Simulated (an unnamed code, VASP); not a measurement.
## B in VASP and in the unnamed code

File INCAR:

```
PREC = Accurate
ENCUT = 600
EDIFF = 1E-6
ISMEAR = -1
SIGMA = 0.1
LREAL = False
LASPH = True
NELM = 100
ALGO = Normal
ISIF = 3
LWAVE = False
LCHARG = False
GGA = PS
IBRION = 2
NSW = 80
EDIFFG = -0.01
```

File KPOINTS:

```
regular mesh
0
Gamma
  7 7 7
```

The input POSCAR:

```
B
1.0
    3.7428346132      0.0000000000      0.0000000000
    0.0000000000      3.7428346132      0.0000000000
    0.0000000000      0.0000000000      3.7428346132
B
8
Direct
    0.0000000000      0.0000000000      0.0000000000
    0.5000000000      0.5000000000      0.5000000000
    0.2500000000      0.0000000000      0.5000000000
    0.7500000000      0.0000000000      0.5000000000
    0.5000000000      0.2500000000      0.0000000000
    0.5000000000      0.7500000000      0.0000000000
    0.0000000000      0.5000000000      0.2500000000
    0.0000000000      0.5000000000      0.7500000000
```

Input for the unnamed code:

```yaml
crystal:
  lattice:
    - [3.7428346132, 0.0, 0.0]
    - [0.0, 3.7428346132, 0.0]
    - [0.0, 0.0, 3.7428346132]
  atoms:
    - { symbol: B, position: [0.0, 0.0, 0.0] }
    - { symbol: B, position: [0.5, 0.5, 0.5] }
    - { symbol: B, position: [0.25, 0.0, 0.5] }
    - { symbol: B, position: [0.75, 0.0, 0.5] }
    - { symbol: B, position: [0.5, 0.25, 0.0] }
    - { symbol: B, position: [0.5, 0.75, 0.0] }
    - { symbol: B, position: [0.0, 0.5, 0.25] }
    - { symbol: B, position: [0.0, 0.5, 0.75] }
hamiltonian:
  xc: pbesol
  pseudopotentials:
    kind: paw
    paw:
      B: "pseudopotentials/B.paw"
basis:
  ecutwfc: 420
  fft_grid_basis: typed
kpoints:
  mp_grid: { grid: [7, 7, 7], shift: [0, 0, 0] }
magnetization:
  spin_polarized: false
scf:
  occupations: { method: fermi_dirac, width: 0.1 }
relax:
  max_steps: 60
  f_tol: 0.01
  cell: {}
```

The cell was built by a generator and needn't be a form met in nature.

Alike in both runs: task relaxation of cell and atoms; functional PBEsol; k mesh 7 × 7 × 7; occupations fermi-dirac, width 0.1 eV; no spin polarisation.

|  | VASP | unnamed code |
| --- | --- | --- |
| version | VASP 6.6.1 | unnamed code |
| potentials or method | VASP PAW PBE potentials, release 64 (B) | plane waves (420 eV) with PAW, scalar-relativistic |
| plane-wave cutoff (eV) | 600 | 420 |
| valence electrons in the cell | 24 | 24 |

```csv
,VASP,unnamed code,unnamed code less VASP
relaxed volume (Å³/atom),6.08,6.08,-0.005
relaxed cell length with the largest relative difference (Å),3.651,3.650,-0.0010
energy change over the relaxation (meV/atom),-25,-26,-0.6
```

The unnamed code warned: «pseudo_functional_mismatch».

Caveats: the PAW data sets were made with another functional, which shifts forces and pressure a little (VASP).

Time and hardware:

- unnamed code: 2.4 s of wall time on 4 threads of an Arm Neoverse V1, started by `dft run input.yaml --threads 4 --pin off --max-ram 8192MiB --backend cpu --events-out ev --progress --plain --runs-dir out`.

Each time is that of a single run on a shared host, so it is rough. The unnamed code's time covers its whole relaxation, of 7 steps. The unnamed code was a development build.
